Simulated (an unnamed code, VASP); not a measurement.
# One calculation of Zr2S3, two programs

```
CELL_PARAMETERS angstrom
3.10797 1.79439 3.21462
-3.10797 1.79439 3.21462
0.00000 -3.58878 3.21462
ATOMIC_POSITIONS crystal
Zr 0.32612 0.32612 0.32612
Zr 0.67388 0.67388 0.67388
S 0.50000 0.18882 0.81118
S 0.81118 0.50000 0.18882
S 0.18882 0.81118 0.50000
```

Alike in both runs: functional PBE; k mesh 9 × 9 × 9; occupations gaussian, width 0.1 eV; no spin polarisation.

The unnamed code relaxed the structure, and its values are those at the end. VASP's run is a single point on that final structure, the one shown.

|  | VASP | unnamed code |
| --- | --- | --- |
| version | VASP 6.6.1 | unnamed code |
| potentials or method | VASP PAW PBE potentials, release 64 (Zr_sv, S) | scalar-relativistic, plane waves, PAW |
| plane-wave cutoff (eV) | 520 | 420 |
| valence electrons in the cell | 42 | 42 |

|  | VASP | unnamed code | unnamed code less VASP |
| --- | --- | --- | --- |
| gap on the k mesh at the Fermi level (eV) | none | none | - |
| pressure (GPa) | 0.0 | 0.0 | +0.03 |

A gap of «none» marks a metal or a gap that the smearing closes. With one functional, cell and mesh, what is left measures potentials, basis and numerics.

Cost of the runs:

|  | unnamed code | VASP |
| --- | --- | --- |
| wall time | 287 s | not given |
| run on | 1 thread | 1 core |
| processor | not recorded | Intel Xeon Platinum 8488C (Sapphire Rapids) |
| launch command | `dft run input.yaml --threads 1 --pin off --max-ram 2560MiB --backend cpu --events-out ev --progress --plain --runs-dir out` | `mpirun -np 1 vasp_std > vasp.out` |

Each time is that of a single run on a shared host, so it is rough. The unnamed code's time covers its whole relaxation, of 6 steps. The unnamed code was a development build.
